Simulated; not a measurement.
All numbers below come from an electronic-structure code, DFT PBE, scalar-relativistic, plane waves, PAW. Settings: cutoff 420 eV, Γ-centred meshes spaced at most about 0.3 Å⁻¹, and about 0.25 Å⁻¹ or finer for metals (2π included), Gaussian smearing. No spin polarisation in the final relaxations.

These are static total energies at zero pressure. All come from trial cells, and lower structures may exist.

Question: These unrelaxed guesses for Si₂I are each relaxed within their symmetry. Order them by the energy at which they end, lowest first.
A.

```cif
data_structure
_symmetry_space_group_name_H-M 'P4/mmm'
_symmetry_Int_Tables_number 123
_cell_length_a 4.9173
_cell_length_b 4.9173
_cell_length_c 3.0235
_cell_angle_alpha 90.000
_cell_angle_beta 90.000
_cell_angle_gamma 90.000
_cell_volume 73.11
loop_
_atom_site_label
_atom_site_type_symbol
_atom_site_symmetry_multiplicity
_atom_site_Wyckoff_symbol
_atom_site_fract_x
_atom_site_fract_y
_atom_site_fract_z
_atom_site_occupancy
Si1 Si 2 e 0.50000 0.00000 0.50000 1
I1 I 1 a 0.00000 0.00000 0.00000 1
```

B.

```cif
data_structure
_symmetry_space_group_name_H-M 'P-3m1'
_symmetry_Int_Tables_number 164
_cell_length_a 3.6914
_cell_length_b 3.6914
_cell_length_c 6.0169
_cell_angle_alpha 90.000
_cell_angle_beta 90.000
_cell_angle_gamma 120.000
_cell_volume 71.01
loop_
_atom_site_label
_atom_site_type_symbol
_atom_site_symmetry_multiplicity
_atom_site_Wyckoff_symbol
_atom_site_fract_x
_atom_site_fract_y
_atom_site_fract_z
_atom_site_occupancy
Si1 Si 2 d 0.33333 0.66667 0.23300 1
I1 I 1 a 0.00000 0.00000 0.00000 1
```

C.

```cif
data_structure
_symmetry_space_group_name_H-M 'Fd-3m:1'
_symmetry_Int_Tables_number 227
_cell_length_a 8.4246
_cell_length_b 8.4246
_cell_length_c 8.4246
_cell_angle_alpha 90.000
_cell_angle_beta 90.000
_cell_angle_gamma 90.000
_cell_volume 597.93
loop_
_atom_site_label
_atom_site_type_symbol
_atom_site_symmetry_multiplicity
_atom_site_Wyckoff_symbol
_atom_site_fract_x
_atom_site_fract_y
_atom_site_fract_z
_atom_site_occupancy
Si1 Si 16 d 0.12500 0.62500 0.12500 1
I1 I 8 a 0.50000 0.00000 0.50000 1
```

D.

```cif
data_structure
_symmetry_space_group_name_H-M 'P6/mmm'
_symmetry_Int_Tables_number 191
_cell_length_a 4.3641
_cell_length_b 4.3641
_cell_length_c 4.6925
_cell_angle_alpha 90.000
_cell_angle_beta 90.000
_cell_angle_gamma 120.000
_cell_volume 77.40
loop_
_atom_site_label
_atom_site_type_symbol
_atom_site_symmetry_multiplicity
_atom_site_Wyckoff_symbol
_atom_site_fract_x
_atom_site_fract_y
_atom_site_fract_z
_atom_site_occupancy
Si1 Si 2 d 0.66667 0.33333 0.50000 1
I1 I 1 a 0.00000 0.00000 0.00000 1
```

Answer: B (ends in P-3m1, 0 meV/atom), D (ends in P6/mmm, AlB2 type, 75 meV/atom), A (ends in P4/mmm, 190 meV/atom), C (ends in Fd-3m, 0.46 eV/atom). Even the lowest end lies +0.35 eV/atom against the elements.

Weakly bound directions are ill-defined at this level, which has no dispersion term (P6/mmm), and this can change margins and order among such cells. Spin–orbit coupling, which can matter for I, is left out. In P-3m1, P6/mmm, P4/mmm an odd number of electrons in the primitive cell allows no gap without spin; a larger cell or a magnetic state could open one. A magnetic state wasn't ruled out in cells without spin, among them P-3m1, P6/mmm, P4/mmm, Fd-3m. Cells relaxed within their symmetry can be saddle points. Some structure types and database cells were kept out of the candidates from the start, so a known form may be missing.

Cost: 4 of the runs behind this (PBE cell relaxation; inputs of 3 to 6 atoms) took 23 s to 3.5 min of wall time each, on one thread of Intel Xeon at 2.5 GHz (Skylake/Cascade Lake). Launch command: `dft run input.yaml --threads 1 --pin off --max-ram 2560MiB --backend cpu --events-out ev --progress --plain --runs-dir out`. The hosts were shared, so the times are rough. The program was a development build.
